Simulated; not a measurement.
input.yaml

```yaml
crystal:
  lattice:
    - [-1.6276710318, 1.6276710318, 1.6276710318]
    - [1.6276710318, -1.6276710318, 1.6276710318]
    - [1.6276710318, 1.6276710318, -1.6276710318]
  atoms:
    - { symbol: Ta, position: [0.0, 0.0, 0.0] }
hamiltonian:
  xc: lda
  pseudopotentials:
    kind: paw
    paw:
      Ta: "pseudopotentials/Ta.paw"
basis:
  ecutwfc: 420
  fft_grid_basis: typed
kpoints:
  mp_grid: { grid: [22, 22, 22], shift: [0, 0, 0] }
magnetization:
  spin_polarized: false
scf:
  occupations: { method: fermi_dirac, width: 0.1 }
```

and its output:

```
Warning: the record states the generating functional pbe (its physics header spells it `PBE`), which answers neither for hamiltonian.xc's functional nor for the lda family's — results may be inconsistent (PPs are generated against a specific XC)
Engine: dft, aarch64-unknown-linux-gnu
Pseudopotentials: kind: paw
Pseudopotential: Ta, paw, valence charge 13, recommended cutoff 420 eV (normal) 
Functional definition: SPW92
  exchange = slater_x
  correlation = pw_c
Crystal: 1 atoms, lattice volume = 17.249 Å³
Basis set: ecut = 420 eV, 321 PW (Γ)
Bands: 11, of which v1, the nominal top of the filled ones, is band 7 counted from 1 (6 counted from 0)
Symmetry: 48 space group operations
Space group: Im-3m (ITA 229), of the structure as read, at distance tolerance 2.6e-5 Å
k-points: 328 of 10648
Non-local potential: Ta, projectors of the file, l = 0: 3, l = 1: 2, l = 2: 2, l = 3: 1
PAW form: soft (Blöchl's): semilocal exchange-correlation on the pseudo side does not see the compensation charge
PAW frozen core: Ta, regenerated for the run's functional, and the local potential with it (the file was generated under x = pbe(κ = 0.804, μ = 0.2195149727645171), c = pbe(β = 0.06672455060314922))
PAW one-centre angular grid: Ta, 590 points (default); XC on 64 Gauss nodes
Initial density: superposition of atomic densities (neutral atoms: chi_scale 0, normalization atom), corrected by the library's trained network
Initial wavefunctions: pseudopotential atomic-orbital guess
Functional: x = slater, c = lda
SCF iter   1: F=—  HF=-9682.632671 eV  |F-HF|=—  |Δ(HF+E_count)|=         —  Δρ=5.13e-3  dr2=3.38e-3  ethr=1.77e-3  ⟨swp⟩=5.2  Hψ=20414  notcnv=0
SCF iter   2: F=—  HF=-9682.631399 eV  |F-HF|=—  |Δ(HF+E_count)|=   1.27e-3  Δρ=2.10e-3  dr2=3.33e-4  ethr=2.60e-5  ⟨swp⟩=1.4  Hψ=6643  notcnv=0
SCF iter   3: F=—  HF=-9682.631378 eV  |F-HF|=—  |Δ(HF+E_count)|=   2.09e-5  Δρ=4.87e-4  dr2=1.28e-5  ethr=2.56e-6  ⟨swp⟩=1.1  Hψ=3668  notcnv=0
SCF iter   4: F=—  HF=-9682.631377 eV  |F-HF|=—  |Δ(HF+E_count)|=   4.76e-7  Δρ=2.31e-5  dr2=3.84e-8  ethr=9.83e-8  ⟨swp⟩=1.2  Hψ=3741  notcnv=0
iter 5 did not close the SCF: its close was put off for the readings that it lacked (scf_convergence_deferred on its scf_iter line)
SCF iter   5: F=-9682.631377 eV  HF=-9682.631377 eV  |F-HF|=4.95e-9  |Δ(HF+E_count)|=   1.08e-8  Δρ=5.28e-6  dr2=5.66e-9  ethr=2.95e-10  ⟨swp⟩=2.4  Hψ=5983  notcnv=0
SCF iter   6: F=-9682.631377 eV  HF=-9682.631377 eV  |F-HF|=1.36e-10  |Δ(HF+E_count)|=   2.79e-9  Δρ=9.55e-7  dr2=1.64e-10  ethr=4.35e-11  ⟨swp⟩=1.0  Hψ=10179  notcnv=0
SCF 1 converged in 6 iterations: F = -9682.631377 eV  dr2 = 1.64e-10
SCF converged after 6 iterations
Free energy (F): -9682.631377 eV
Harris-Foulkes:  -9682.631377 eV  (|F-HF|=1.36e-10)
Internal energy: -9682.589188 eV  (E = F + TS)
E sigma→0 (E₀):  -9682.610283 eV
Entropy (-TS):   -0.042189 eV (-42.189 meV/atom)
Fermi energy:    19.234262 eV
--- Per-component energies (eV) ---
  E_band       = -95.169795
  E_kinetic    = 367.956173
  E_local      = -529.130438  (includes V_loc(G=0)·N_el)
  E_nonlocal   = 21.158637
  E_hartree    = 184.032633
  E_xc         = -217.393236
  E_vxc        = -204.785798  (∫ρ·V_xc dr)
  E_paw        = -8149.212412  (= ΣΔE_a)
  E_vpaw       = -118.434086  (= ΣTr[D̂ρ^β])
  E_aug_tail   = 0.000135  (compensation charges beyond the density's cutoff)
  E_ewald      = -1360.259584
  E_core_change = 0.258903  (= ΣΔE_core)
  E_smearing   = -0.042189  (= −TS)
  E_closure    = 0.000000  (closes the sum)
  Σ components = -9682.631377   (vs F -9682.631377, Δ=0.00e0)
```

Timing: a run of the calculation behind this took 1.4 s of wall time on 4 threads (processor not recorded). The program was a development build.
